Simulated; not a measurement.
**Two states of NiCl2**

```yaml
crystal:
  lattice:
    - [5.75077, 0.00000, 0.00000]
    - [0.00000, 5.75077, 0.00000]
    - [0.00000, 0.00000, 3.78028]
  atoms:
    - { symbol: Ni, position: [0.00000, 0.00000, 0.00000] }
    - { symbol: Ni, position: [0.50000, 0.50000, 0.50000] }
    - { symbol: Cl, position: [0.30400, 0.30400, 0.00000] }
    - { symbol: Cl, position: [0.69600, 0.69600, 0.00000] }
    - { symbol: Cl, position: [0.80400, 0.19600, 0.50000] }
    - { symbol: Cl, position: [0.19600, 0.80400, 0.50000] }
```

Single point with PBE, with U_eff = 6.15 eV on Ni d (all-electron-ortho-atomic projectors). Cutoff 420 eV, PAW datasets, 4×4×6 Γ-centred k mesh, fermi-dirac filling (width 0.1 eV).

State A: Ni1 up, Ni2 up (collinear spin). State B: Ni1 up, Ni2 down (collinear spin).

**Question.** Compare the two self-consistent states.

**Answer.** State B is lower by 10.7 meV an atom at zero smearing.

| state | free energy (meV/atom) | largest moment in a small sphere (μB) | net moment (μB/cell) | gap on mesh (eV) | pressure (GPa) | largest force (eV/Å) |
| --- | --- | --- | --- | --- | --- | --- |
| A | 10.7 | 1.75 | 4.00 | 2.14 | -1.2 | 0.09 |
| B | 0.0 | 1.71 | 0.00 | 2.31 | -1.5 | 0.08 |

Origin: a known structure type with other elements, at an estimated volume, so it need not be a known compound. Caveats: gaps of Fe, Co and Ni magnets come out low on these datasets.

Time and hardware: of two timed runs behind this (inputs of 6 atoms), the shorter took 53 s of wall time and the longer 67 s, on one thread (processor not recorded). The program was a development build.
